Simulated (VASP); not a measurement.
# CaF2 (Fm-3m) in VASP: a series of runs

CaF2 is run at these levels: PBEsol; tasks: relaxation of cell and atoms.

Everything below comes from runs of VASP 6.6.1. Logs are shortened: lines on timing, memory, paths and dates and some standing lists are left out, and cuts for length are marked.

## Step 1: The cell of the first run

Symmetry: Fm-3m, No. 225, cubic system. The conventional cell has a = 5.420 Å, b = 5.420 Å, c = 5.420 Å, α = 90.00°, β = 90.00°, γ = 90.00°. Within 3.1 Å of Ca (site symmetry m-3m) lie 8 F at 2.35 Å. F (site symmetry -43m) has 4 Ca at 2.35 Å and 6 F at 2.71 Å within 3.1 Å.

## Step 2: Relaxation of cell and atoms, PBEsol, target pressure -4 GPa, at which the enthalpy is minimised

File INCAR:

```
  ALGO = Normal
  EDIFF = 1E-6
  EDIFFG = -0.005
  ENCUT = 600
  GGA = PS
  IBRION = 2
  ISIF = 3
  ISMEAR = -1
  LASPH = True
  LCHARG = False
  LREAL = False
  LWAVE = False
  NELM = 60
  NSW = 90
  PREC = Accurate
  PSTRESS = -40.0
  SIGMA = 0.02
```

File KPOINTS:

```
k-points
0
Gamma
  9 9 9
```

File POSCAR:

```
CaF2
1.0
    0.0000000000      2.7099515120      2.7099515120
    2.7099515120      0.0000000000      2.7099515120
    2.7099515120      2.7099515120      0.0000000000
Ca F
1 2
Direct
    0.0000000000      0.0000000000      0.0000000000
    0.2500000000      0.2500000000      0.2500000000
    0.7500000000      0.7500000000      0.7500000000
```

Potentials or basis: VASP PAW PBE potentials, release 64 (Ca_sv, F).

Started as:

```console
cat potpaw_PBE.64/Ca_sv/POTCAR potpaw_PBE.64/F/POTCAR > POTCAR
mpirun -np 1 vasp_std > vasp.out
```

OUTCAR:

```text
EDIFF = 1E-6
   EDIFFG = -0.005
   ENCUT = 600
   GGA = PS
   IBRION = 2
   ISIF = 3
   ISMEAR = -1
   LASPH = True
   LREAL = False
   NELM = 60
   NSW = 90
   PREC = Accurate
   PSTRESS = -40.0

 ion  position               nearest neighbor table
   1  0.000  0.000  0.000-   3 2.35   3 2.35   3 2.35   2 2.35   3 2.35   2 2.35   2 2.35   2 2.35

   2  0.250  0.250  0.250-   1 2.35   1 2.35   1 2.35   1 2.35
   3  0.750  0.750  0.750-   1 2.35   1 2.35   1 2.35   1 2.35

  LATTYP: Found a face centered cubic cell.
 ALAT       =     5.4199030240

  Lattice vectors:

 A1 = (   0.0000000000,   2.7099515120,   2.7099515120)
 A2 = (   2.7099515120,   0.0000000000,   2.7099515120)
 A3 = (   2.7099515120,   2.7099515120,   0.0000000000)

Analysis of symmetry for initial positions (statically):
=====================================================================
 Subroutine PRICEL returns:
 Original cell was already a primitive cell.

 Routine SETGRP: Setting up the symmetry group for a
 face centered cubic supercell.

 Subroutine GETGRP returns: Found 48 space group operations
 (whereof 48 operations were pure point group operations)
 out of a pool of 48 trial point group operations.

The static configuration has the point symmetry O_h .

Analysis of symmetry for dynamics (positions and initial velocities):
=====================================================================
 Subroutine PRICEL returns:
 Original cell was already a primitive cell.

 Routine SETGRP: Setting up the symmetry group for a
 face centered cubic supercell.

 Subroutine GETGRP returns: Found 48 space group operations
 (whereof 48 operations were pure point group operations)
 out of a pool of 48 trial point group operations.

The dynamic configuration has the point symmetry O_h .

 Subroutine INISYM returns: Found 48 space group operations
 (whereof 48 operations are pure point group operations),
 and found     1 'primitive' translations

----------------------------------------------------------------------------------------

                                     Primitive cell

  volume of cell :      39.8029

  direct lattice vectors                    reciprocal lattice vectors
     0.000000000  2.709951512  2.709951512    -0.184505146  0.184505146  0.184505146
     2.709951512  0.000000000  2.709951512     0.184505146 -0.184505146  0.184505146
     2.709951512  2.709951512  0.000000000     0.184505146  0.184505146 -0.184505146

  length of vectors
     3.832450182  3.832450182  3.832450182     0.319572288  0.319572288  0.319572288

  position of ions in fractional coordinates (direct lattice)
     0.000000000  0.000000000  0.000000000
     0.250000000  0.250000000  0.250000000
     0.750000000  0.750000000  0.750000000

  ion indices of the primitive-cell ions
   primitive index   ion index
                 1           1
                 2           2
                 3           3

----------------------------------------------------------------------------------------

 KPOINTS: k-points

Automatic generation of k-mesh.
 Grid dimensions read from file:
 generate k-points for:    9    9    9

 Generating k-lattice:

  Cartesian coordinates                     Fractional coordinates (reciprocal lattice)
    -0.020500572  0.020500572  0.020500572     0.111111111  0.000000000  0.000000000
     0.020500572 -0.020500572  0.020500572     0.000000000  0.111111111  0.000000000
     0.020500572  0.020500572 -0.020500572     0.000000000  0.000000000  0.111111111

  Length of vectors
     0.035508032  0.035508032  0.035508032

  Shift w.r.t. Gamma in fractional coordinates (k-lattice)
     0.000000000  0.000000000  0.000000000

 Subroutine IBZKPT returns following result:
 ===========================================

 Found     35 irreducible k-points:

 Following reciprocal coordinates:
            Coordinates               Weight
  0.000000  0.000000  0.000000      1.000000
  0.111111  0.000000  0.000000      8.000000
  0.222222  0.000000  0.000000      8.000000
  0.333333  0.000000  0.000000      8.000000
  0.444444  0.000000  0.000000      8.000000
  0.111111  0.111111  0.000000      6.000000
[... 16 lines left out ...]
 -0.333333  0.333333  0.000000     12.000000
  0.444444  0.444444  0.000000      6.000000
 [... further k-points ...]
   k-points           NKPTS =     35   k-points in BZ     NKDIM =     35   number of bands    NBANDS=     16
   number of dos      NEDOS =    301   number of ions     NIONS =      3
   total plane-waves  NPLWV =  32768
   dimension x,y,z NGX =    32 NGY =   32 NGZ =   32
   dimension x,y,z NGXF=    64 NGYF=   64 NGZF=   64
   ions per type =               1   2
   NGX,Y,Z   is equivalent  to a cutoff of  13.88, 13.88, 13.88 a.u.
   NGXF,Y,Z  is equivalent  to a cutoff of  27.76, 27.76, 27.76 a.u.
 SYSTEM =  unknown system
   PREC   = accura    normal or accurate (medium, high low for compatibility)
   ISTART =      0    job   : 0-new  1-cont  2-samecut
   ICHARG =      2    charge: 1-file 2-atom 10-const
   ISPIN  =      1    spin polarized calculation?
   LNONCOLLINEAR =      F non collinear calculations
   LSORBIT =      F    spin-orbit coupling
   LASPH  =      T    aspherical Exc in radial PAW
   ENCUT  =  600.0 eV  44.10 Ry    6.64 a.u.   7.65  7.65  7.65*2*pi/ulx,y,z
   NELM   =     60;   NELMIN=  2; NELMDL= -5     # of ELM steps
   EDIFF  = 0.1E-05   stopping-criterion for ELM
   LREAL  =      F    real-space projection
   EDIFFG = -.5E-02   stopping-criterion for IOM
   NSW    =     90    number of steps for IOM
   IBRION =      2    ionic relax: 0-MD 1-quasi-New 2-CG
   NFREE  =      1    steps in history (QN), initial steepest desc. (CG)
   ISIF   =      3    stress and relaxation
   ISYM   =      2    0-nonsym 1-usesym 2-fastsym
   POTIM  = 0.5000    time-step for ionic-motion
   TEBEG  =    0.0;   TEEND  =   0.0 temperature during run
   PSTRESS=  -40.0 pullay stress
   NELECT =      24.0000    total number of electrons
   NUPDOWN=      -1.0000    fix difference up-down
   EMIN   =  10.00;   EMAX   =-10.00  energy-range for DOS
   EFERMI =   0.00;   METHOD = LEGACY
   ISMEAR =    -1;   SIGMA  =   0.02  broadening in eV -4-tet -1-fermi 0-gaus
   EFERMI_NEDOS =   21; number of points for ismear=-14 and -15
   IALGO  =     38    algorithm
   IMIX   =      4    mixing-type and parameters
     AMIX     =   0.40;   BMIX     =  1.00
     AMIX_MAG =   1.60;   BMIX_MAG =  1.00
  volume/ion in A,a.u.               =      13.27        89.53
  Fermi-wavevector in a.u.,A,eV,Ry     =   1.383058  2.613601 26.025896  1.912849
  Thomas-Fermi vector in A             =   2.507691
   LORBIT       =      0    0 simple, 1 ext, 2 COOP (PROOUT), +10 PAW based schemes
   GGA     = PS    functional components
   LHFCALC =     F    Hartree Fock is set to
   AEXX    =    0.0000 exact exchange contribution
   IVDW    =     0    specifies the selected vdW correction
   LEPSILON=     F    determine dielectric tensor
   LRPA    =     F    only Hartree local field effects (RPA)
 conjugate gradient relaxation of ions
 non-spin polarized calculation
  energy-cutoff  :      600.00
  volume of cell :       39.80
 maximum number of plane-waves:      1363
   NGX = 15   NGY = 15   NGZ = 15

--------------------------------------- Ionic step        1  -------------------------------------------

 number of electron      23.9999987 magnetization

 Free energy of the ion-electron system (eV)
  ---------------------------------------------------
  ext. energy  EPLUGINS =         0.00000000
  ---------------------------------------------------
  free energy    TOTEN  =       -17.90444769 eV

  energy without entropy =      -17.90444769  energy(sigma->0) =      -17.90444769

 E-fermi :  -0.4859     XC(G=0): -10.0178

 val. band max:       -0.9797548381   @ k =  -0.4444   0.4444   0.0000
 cond. band min:       6.2671325648   @ k =   0.0000   0.0000   0.0000
 fundamental gap:      7.2468874029
 Fermi energy:        -0.4859187771

 k-point     1 :       0.0000    0.0000    0.0000
  band No.  band energies     occupation
      1     -36.6604      2.00000
      2     -20.8415      2.00000
      3     -20.0152      2.00000
      4     -17.6850      2.00000
      5     -17.6850      2.00000
      6     -17.6850      2.00000
[... 8 lines left out ...]
     15       8.2486      0.00000
     16      10.4482      0.00000

 k-point     2 :       0.1111    0.0000    0.0000
  band No.  band energies     occupation
      1     -36.6558      2.00000
      2     -20.8762      2.00000
      3     -20.0486      2.00000
      4     -17.6907      2.00000
      5     -17.6907      2.00000
      6     -17.6271      2.00000
[... 8 lines left out ...]
     15       8.2777      0.00000
     16      10.3196      0.00000
[... 479 lines left out ...]
 POSITION                                       TOTAL-FORCE (eV/Angst)
 -----------------------------------------------------------------------------------
      0.00000      0.00000      0.00000         0.000000     -0.000000     -0.000000
      1.37813      1.37813      1.37813         0.000000      0.000000      0.000000
      4.13439      4.13439      4.13439        -0.000000     -0.000000     -0.000000
 -----------------------------------------------------------------------------------
    total drift:                                0.000000     -0.000000      0.000000

  FREE ENERGIE OF THE ION-ELECTRON SYSTEM (eV)
  ---------------------------------------------------
  free  energy   TOTEN  =       -17.8808318093 eV

  energy  without entropy=      -17.8808318093  energy(sigma->0) =      -17.88083181

  enthalpy is  TOTEN    =       -18.9263702158 eV   P V=       -1.0455384065

--------------------------------------- Ionic step        3  -------------------------------------------

 number of electron      24.0000006 magnetization

 Free energy of the ion-electron system (eV)
  ---------------------------------------------------
  ext. energy  EPLUGINS =         0.00000000
  ---------------------------------------------------
  free energy    TOTEN  =       -17.87631402 eV

  energy without entropy =      -17.87631402  energy(sigma->0) =      -17.87631402

 E-fermi :  -0.8257     XC(G=0):  -9.7328

 val. band max:       -1.2686927451   @ k =  -0.4444   0.4444   0.0000
 cond. band min:       5.6591345946   @ k =   0.0000   0.0000   0.0000
 fundamental gap:      6.9278273397
 Fermi energy:        -0.8257411296

 k-point     1 :       0.0000    0.0000    0.0000
  band No.  band energies     occupation
      1     -37.2152      2.00000
      2     -20.9973      2.00000
      3     -20.2570      2.00000
      4     -18.2378      2.00000
      5     -18.2378      2.00000
      6     -18.2378      2.00000
[... 8 lines left out ...]
     15       7.7505      0.00000
     16       9.7251      0.00000

 k-point     2 :       0.1111    0.0000    0.0000
  band No.  band energies     occupation
      1     -37.2118      2.00000
      2     -21.0283      2.00000
      3     -20.2859      2.00000
      4     -18.2423      2.00000
      5     -18.2423      2.00000
      6     -18.1847      2.00000
[... 8 lines left out ...]
     15       7.7750      0.00000
     16       9.6070      0.00000
[... 431 lines left out ...]
 VOLUME and BASIS-vectors are now :
 -----------------------------------------------------------------------------
  energy-cutoff  :      600.00
  volume of cell :       42.07
      direct lattice vectors                 reciprocal lattice vectors
     0.000000000  2.760361716  2.760361716    -0.181135681  0.181135681  0.181135681
     2.760361716  0.000000000  2.760361716     0.181135681 -0.181135681  0.181135681
     2.760361716  2.760361716  0.000000000     0.181135681  0.181135681 -0.181135681

 POSITION                                       TOTAL-FORCE (eV/Angst)
 -----------------------------------------------------------------------------------
      0.00000      0.00000      0.00000        -0.000000      0.000000     -0.000000
      1.38018      1.38018      1.38018        -0.000000     -0.000000     -0.000000
      4.14054      4.14054      4.14054         0.000000      0.000000      0.000000
 -----------------------------------------------------------------------------------
    total drift:                                0.000000     -0.000000      0.000000

  FREE ENERGIE OF THE ION-ELECTRON SYSTEM (eV)
  ---------------------------------------------------
  free  energy   TOTEN  =       -17.8763140223 eV

  energy  without entropy=      -17.8763140222  energy(sigma->0) =      -17.87631402

  enthalpy is  TOTEN    =       -18.9265270247 eV   P V=       -1.0502130025

 reached required accuracy - stopping structural energy minimisation
```

It took 1.9 min on 1 thread of AMD EPYC 7R13, shared host; peak memory 0.17 GiB.

What came out:

```
Free energy                                            : -17.8763 eV
Relaxed volume                                         : 14.02 Å³/atom
Relaxed cell                                           : a = 3.904 Å, b = 3.904 Å, c = 3.904 Å, α = 60.00°, β = 60.00°, γ = 60.00°
Space group after relaxing (to 0.05 Å)                 : Fm-3m (No. 225)
Energy change on relaxing (the enthalpy is what falls) : +9.4 meV/atom
Ionic steps                                            : 3
Pressure after relaxing                                : -4.0 GPa
Band gap on the k mesh                                 : 6.93 eV, indirect (least direct gap 7.16 eV)
```

The path:
| step | energy change (eV) | largest force (eV/Å) | pressure (GPa) | volume (Å³) |
| --- | --- | --- | --- | --- |
| 1 | 0.0000 | 0.0000 | 0.28 | 39.80 |
| 2 | 0.0236 | 0.0000 | -3.71 | 41.88 |
| 3 | 0.0281 | 0.0000 | -3.96 | 42.07 |

Final structure:
```xyz
3
Lattice="0.0000 2.7604 2.7604 2.7604 0.0000 2.7604 2.7604 2.7604 0.0000" Properties=species:S:1:pos:R:3 pbc="T T T"
Ca    0.0000    0.0000    0.0000
F     1.3802    1.3802    1.3802
F     4.1405    4.1405    4.1405
```

Levels at points of the mesh, in eV from the valence-band top:
```
           k point  band 8  band 9  band 10  band 11  band 12  band 13  band 14  band 15  band 16
(0.00, 0.00, 0.00)   -2.03   -2.03    -0.24    -0.24    -0.24     6.93     9.02     9.02    10.99
```

Caveat: the cell is relaxed towards a set pressure, so the enthalpy falls and the energy may rise; the PAW data sets were made with another functional, which shifts forces and pressure a little. A k mesh can miss the band edges.

[end of part 1 of 2]
